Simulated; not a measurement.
**Structures of Tl3W: which is lowest?**

Plane-wave DFT with scalar-relativistic PAW potentials, cutoff 420 eV, Γ-centred meshes chosen by cell and gap, Gaussian smearing with energies taken to zero width. Every cell was relaxed (cell and atoms) in a run of its own, within the symmetry of its start. Functional: PBE.

Relaxed structures (starts from databases or built by putting these elements on another compound's sites):
A. Pm-3m, 4 atoms in the computed cell, a = 5.443 Å; sites (symmetry × multiplicity) Tl 4/mm.m × 3, W m-3m × 1; start: built
B. Pm-3n, 8 atoms in the computed cell, a = 5.742 Å; sites (symmetry × multiplicity) Tl -4m.2 × 6, W m-3. × 2; start: built

Problem. Rank them by energy. Could pressure change the order?

Solution.
```csv
structure,group,E − E(lowest) (meV/atom),V (Å³/atom),gap on mesh (eV)
A,Pm-3m,0.0,40.32,0.00
B,Pm-3n,267,23.66,0.00
```

A is lowest, 267 meV/atom under B. B is denser by 16.66 Å³/atom, so pressure favours it: ΔE/ΔV, with ΔE in eV and 1 eV/Å³ = 160.2 GPa, gives about 2.6 GPa for equal enthalpy if both cells were rigid, a rough figure since the two compress differently. Other structures may lie lower than all of these, and vibrations aren't counted.

Spin-orbit coupling is left out, which matters for the bands of heavy elements. For Tl, Pb and Bi spin-orbit coupling shifts energies too.

Of two timed runs behind this (PBE cell relaxation; inputs of 4 to 8 atoms), the shorter took 34 s of wall time and the longer 91 s, on one thread of Arm Neoverse V2. Launch command: `dft run input.yaml --threads 1 --pin off --max-ram 2560MiB --backend cpu --events-out ev --progress --plain --runs-dir out`. The hosts were shared with other jobs. The program was a development build.
